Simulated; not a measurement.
**LuAs: a single-point run**

The task is a single-point run on LuAs. The structure is shown as the input types it. The cell is built on a prototype (zincblende) and needn't be the phase found in nature.

Program: an electronic-structure code. Level of theory: density functional or hybrid calculation with the settings of its input, plane waves (as first typed). These are calculated values, not measurements.

6 further runs of the same task are left out: 3 for a known fault of the program, 3 that didn't finish.

**1. Starting point**

It takes space group F-43m (No. 216, cubic). The conventional cell has a = 6.311 Å, b = 6.311 Å, c = 6.311 Å, α = 90.00°, β = 90.00°, γ = 90.00°. Lu (site symmetry -43m) is surrounded by 4 As at 2.73 Å. As (site symmetry -43m) has 4 Lu at 2.73 Å as nearest neighbours.

Coordinates:

```cif
data_structure
_symmetry_space_group_name_H-M 'P 1'
_symmetry_Int_Tables_number 1
_cell_length_a 4.4624
_cell_length_b 4.4624
_cell_length_c 4.4624
_cell_angle_alpha 60.000
_cell_angle_beta 60.000
_cell_angle_gamma 60.000
_cell_volume 62.83
loop_
_atom_site_label
_atom_site_type_symbol
_atom_site_fract_x
_atom_site_fract_y
_atom_site_fract_z
_atom_site_occupancy
Lu1 Lu 0.00000 0.00000 0.00000 1
As1 As 0.25000 0.25000 0.25000 1
```

**2. Input and run**

input.yaml reads:

```yaml
crystal:
  lattice:
    - [0.0, 3.155379676, 3.155379676]
    - [3.155379676, 0.0, 3.155379676]
    - [3.155379676, 3.155379676, 0.0]
  atoms:
    - { symbol: Lu, position: [0.0, 0.0, 0.0] }
    - { symbol: As, position: [0.25, 0.25, 0.25] }
kpoints:
  mp_grid: { grid: [6, 6, 6] }
hamiltonian:
  xc: r2scan
scf:
  occupations: { method: fixed }
  n_extra_bands: 4
  max_iter: 65
output:
  forces: true
  stress: true
  eigenvalues: true
basis:
  ecutrho_ratio: 1
```

The run is started by

```sh
$ dft run input.yaml --threads 4 --pin off --max-ram 3686MiB --backend cpu --events-out ev --progress --plain --runs-dir out
```

Q: Will this input give a usable result? If not, why, and what should change?

This run ends as converged, with warnings (cutoff below recommended). Its log warns: «basis.ecutrho_ratio = 1 (ecutrho = 500 eV) is below the records' recommended 2000 eV»

The suspect setting: basis.ecutrho_ratio is 1. The grid or cutoff for the density and potential is too coarse for the wavefunction basis: a density holds Fourier components up to twice the waves' wavevector.

The test: delete basis.ecutrho_ratio (the default then holds).

Of two timed runs behind this (inputs of 2 atoms), the shorter needed 1.5 s of wall time and the longer 2.4 s, on 4 threads (processor not recorded). Among them: r2SCAN single point, 2.4 s. The program was a development build.
